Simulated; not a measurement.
# Yb3PbO: O vacancy

Level of theory: PBEsol, no spin polarisation, scalar-relativistic; plane waves to 420 eV (PAW set soft_2), k-mesh 3×3×3.

The relaxed host crystal (no gap at this level of theory):

```
Yb Pb O
1.0
     4.73869    0.00000    0.00000
     0.00000    4.73869    0.00000
     0.00000    0.00000    4.73869
Yb Pb O
3 1 1
Direct
  0.00000 0.50000 0.50000
  0.50000 0.00000 0.50000
  0.50000 0.50000 0.00000
  0.00000 0.00000 0.00000
  0.50000 0.50000 0.50000
```

Supercell of 20 atoms, rows of the matrix [[-1,1,1],[1,-1,1],[1,1,-1]] times the cell vectors; O vacancy at (0.500, 0.500, 0.500) in fractions of the cell above. Atoms are relaxed at the host's cell. The cell loses 1 of its 4 O, so this is a heavily defective crystal.

How does the lattice relax around the defect?

Distances from the empty O site (Å), by shell of the perfect crystal:

| shell | perfect crystal | relaxed, charge 0 |
| --- | --- | --- |
| 6 Yb | 2.37 | 2.41 |

```json
{"charge": "0", "gap of the cell on the mesh (eV)": "0.00"}
```

Formation energy of the neutral defect: 6.59 eV, taking atoms from and to the elements' standard states (no corrections for gases), so it belongs to those chemical potentials alone.

Caveats: 4f shell without a U, which puts 4f levels too near the Fermi level; small supercell, so energies and levels can be off by tenths of an eV; the atoms kept the symmetry of the start, so a distorted state could lie lower.

Wall-clock times, where recorded: PBEsol single point (20 atoms), 3.1 s; PBEsol cell relaxation (5 atoms), 7.9 s; PBEsol relaxation (19 atoms), 11 s. They ran on 8 threads of Intel Xeon Platinum 8581C (Emerald Rapids). Launch command: `dft run input.yaml --threads 8 --pin off --max-ram 14336MiB --backend cpu --events-out ev --progress --plain --runs-dir out`. This isn't a like-for-like benchmark. The machines were shared, so the times are rough. The program was a development build.
